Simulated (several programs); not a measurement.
What each method gives for HfS2 (2H monolayer)

HfS2 (2H monolayer), relaxed with r2SCAN in the unnamed code, was computed with several methods. In-plane lattice: a = 3.537 Å, b = 3.537 Å, γ = 120.0°; thickness between the outer nuclei 3.11 Å. Hf has 6 S at 2.57 Å; S has 3 Hf at 2.57 Å. These are computed values for a spin-unpolarised cell that may be hypothetical; none is a measurement.

```
Hf S
1.0
     3.53692    0.00000    0.00000
    -1.76846    3.06306    0.00000
     0.00000    0.00000   30.92439
Hf S
1 2
Direct
  0.33333 0.66667 0.29103
  0.66667 0.33333 0.34131
  0.66667 0.33333 0.24075
```
The sheet repeats along a and b alone.

Gaps and times are for a single point on this cell. Times are rough, from shared hosts (AMD EPYC 7R13 Processor; Arm Neoverse N1; NVIDIA H100 80GB HBM3), and each method has its own mesh and cell size. PM6 (MOPAC), PM7 (MOPAC), GFN1-xTB (tblite), GFN2-xTB (tblite) treat a cluster of cells at its zone centre, which samples few k points: where these miss a band edge, the gap comes out too large for that reason alone. Gaps from k meshes are read at a limited set of points (mesh, symmetry points, PBE's band edges), so each method's own least gap may be somewhat smaller. xTB and the PM methods were fitted mostly to molecules, and can miss a solid's gap by electronvolts. Minimal bases can be far off for gaps. Times of the plane-wave ladder aren't listed, since it ran on unlike processors and cards. d marks a direct gap, i an indirect one (no mark: not told apart), a dash a value that wasn't computed or didn't pass its checks.

| method | kind | gap (eV) | atoms computed | processor time |
| --- | --- | --- | --- | --- |
| GFN1-xTB (tblite) | tight binding | 1.45 | cluster | – |
| GFN2-xTB (tblite) | tight binding | 0.75 | cluster | – |
| PBE+SOC | semilocal | 1.06 i | 3 | – |
| light PBE (260 eV and a coarse mesh) | light plane-wave | 1.06 i | 3 | 9.3 s |
| LDA | semilocal | 0.93 i | 3 | – |
| PM7 (MOPAC) | semi-empirical | 6.02 | cluster | – |
| HSE06 | hybrid | 1.91 i | 3 | – |
| PBE/single zeta (GPAW) | small basis | 0.76 i | 3 | – |
| PBE | semilocal | 1.06 i | 3 | – |
| PBE0 | hybrid | 2.62 i | 3 | – |
| r2SCAN0 | hybrid | 2.84 i | 3 | – |
| Hartree-Fock | exact exchange | 8.03 i | 3 | – |
| PM6 (MOPAC) | semi-empirical | 2.86 | cluster | – |
| r2SCAN | semilocal | 1.38 i | 3 | – |
| HSE06+SOC | hybrid | 1.91 i | 3 | – |

Against HSE06 (1.91 eV) and with closed or daggered gaps left aside, the nearest gap at the points sampled is that of HSE06+SOC (0.00 eV) and the farthest that of Hartree-Fock (+6.12 eV). HSE06 is only a yardstick of convenience, and nearness to it can be luck.

Runs without a result: GLLB-SC (GPAW) (single point, out of time).

Only the rows marked +SOC include spin-orbit coupling.
